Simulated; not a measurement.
input.yaml

```yaml
crystal:
  lattice:
    - [-1.5463156713, 1.5463156713, 1.5463156713]
    - [1.5463156713, -1.5463156713, 1.5463156713]
    - [1.5463156713, 1.5463156713, -1.5463156713]
  atoms:
    - { symbol: Rh, position: [0.0, 0.0, 0.0] }
hamiltonian:
  xc: rpbe
  pseudopotentials:
    kind: paw
    paw:
      Rh: "pseudopotentials/Rh.paw"
basis:
  ecutwfc: 420
  fft_grid_basis: typed
kpoints:
  mp_grid: { grid: [23, 23, 23], shift: [0, 0, 0] }
magnetization:
  spin_polarized: false
scf:
  occupations: { method: fermi_dirac, width: 0.1 }
```

and its output:

```
Engine: dft, aarch64-unknown-linux-gnu
Pseudopotentials: kind: paw
Pseudopotential: Rh, paw, valence charge 17, recommended cutoff 420 eV (normal) 
Functional definition: RPBE
  parameter kappa = 0.804
  parameter beta = 0.06672455060314922
  exchange = rpbe_x(kappa = kappa, mu = beta*pi^2/3)
  correlation = pbe_c(beta = beta)
Crystal: 1 atoms, lattice volume = 14.790 Å³
Basis set: ecut = 420 eV, 321 PW (Γ)
Bands: 13, of which v1, the nominal top of the filled ones, is band 9 counted from 1 (8 counted from 0)
Symmetry: 48 space group operations
Space group: Im-3m (ITA 229), of the structure as read, at distance tolerance 2.5e-5 Å
k-points: 364 of 12167
Non-local potential: Rh, projectors of the file, l = 0: 3, l = 1: 2, l = 2: 2, l = 3: 1
PAW form: soft (Blöchl's): semilocal exchange-correlation on the pseudo side does not see the compensation charge
PAW frozen core: Rh, regenerated for the run's functional, and the local potential with it (the file was generated under x = pbe(κ = 0.804, μ = 0.2195149727645171), c = pbe(β = 0.06672455060314922))
PAW one-centre angular grid: Rh, 590 points (default); XC on 64 Gauss nodes
Initial density: superposition of atomic densities (neutral atoms: chi_scale 0, normalization atom), corrected by the library's trained network
Initial wavefunctions: pseudopotential atomic-orbital guess
Functional: x = rpbe, c = pbe(β = 0.06672455060314922)
SCF iter   1: F=—  HF=-6410.076069 eV  |F-HF|=—  |Δ(HF+E_count)|=         —  Δρ=6.42e-3  dr2=3.34e-3  ethr=1.77e-3  ⟨swp⟩=4.9  Hψ=25974  notcnv=0
SCF iter   2: F=—  HF=-6410.075521 eV  |F-HF|=—  |Δ(HF+E_count)|=   5.47e-4  Δρ=3.23e-3  dr2=5.62e-4  ethr=1.96e-5  ⟨swp⟩=2.6  Hψ=10171  notcnv=0
SCF iter   3: F=—  HF=-6410.075413 eV  |F-HF|=—  |Δ(HF+E_count)|=   1.09e-4  Δρ=1.63e-3  dr2=6.36e-5  ethr=3.31e-6  ⟨swp⟩=2.5  Hψ=7080  notcnv=0
SCF iter   4: F=—  HF=-6410.075434 eV  |F-HF|=—  |Δ(HF+E_count)|=   2.10e-5  Δρ=1.24e-4  dr2=5.54e-7  ethr=3.74e-7  ⟨swp⟩=2.3  Hψ=7394  notcnv=0
iter 5 did not close the SCF: its close was put off for the readings that it lacked (scf_convergence_deferred on its scf_iter line)
SCF iter   5: F=-6410.075435 eV  HF=-6410.075435 eV  |F-HF|=7.91e-9  |Δ(HF+E_count)|=   9.56e-7  Δρ=1.14e-5  dr2=3.60e-9  ethr=3.26e-9  ⟨swp⟩=2.0  Hψ=6903  notcnv=0
SCF iter   6: F=-6410.075435 eV  HF=-6410.075435 eV  |F-HF|=7.82e-11  |Δ(HF+E_count)|=   8.52e-9  Δρ=1.44e-6  dr2=1.65e-10  ethr=2.12e-11  ⟨swp⟩=1.0  Hψ=13325  notcnv=0
SCF 1 converged in 6 iterations: F = -6410.075435 eV  dr2 = 1.65e-10
SCF converged after 6 iterations
Free energy (F): -6410.075435 eV
Harris-Foulkes:  -6410.075435 eV  (|F-HF|=7.82e-11)
Internal energy: -6409.999042 eV  (E = F + TS)
E sigma→0 (E₀):  -6410.037238 eV
Entropy (-TS):   -0.076392 eV (-76.392 meV/atom)
Fermi energy:    20.325651 eV
--- Per-component energies (eV) ---
  E_band       = -111.293605
  E_kinetic    = 572.383171
  E_local      = -1655.312370  (includes V_loc(G=0)·N_el)
  E_nonlocal   = 354.982150
  E_hartree    = 582.637527
  E_xc         = -221.353226
  E_vxc        = -277.440131  (∫ρ·V_xc dr)
  E_paw        = -3594.725734  (= ΣΔE_a)
  E_vpaw       = -271.182751  (= ΣTr[D̂ρ^β])
  E_aug_tail   = 0.000888  (compensation charges beyond the density's cutoff)
  E_ewald      = -2448.507336
  E_core_change = -0.104111  (= ΣΔE_core)
  E_smearing   = -0.076392  (= −TS)
  E_closure    = 0.000000  (closes the sum)
  Σ components = -6410.075435   (vs F -6410.075435, Δ=0.00e0)
```

The run behind this took 1.4 s on 2 threads (processor not recorded). The program was a development build.
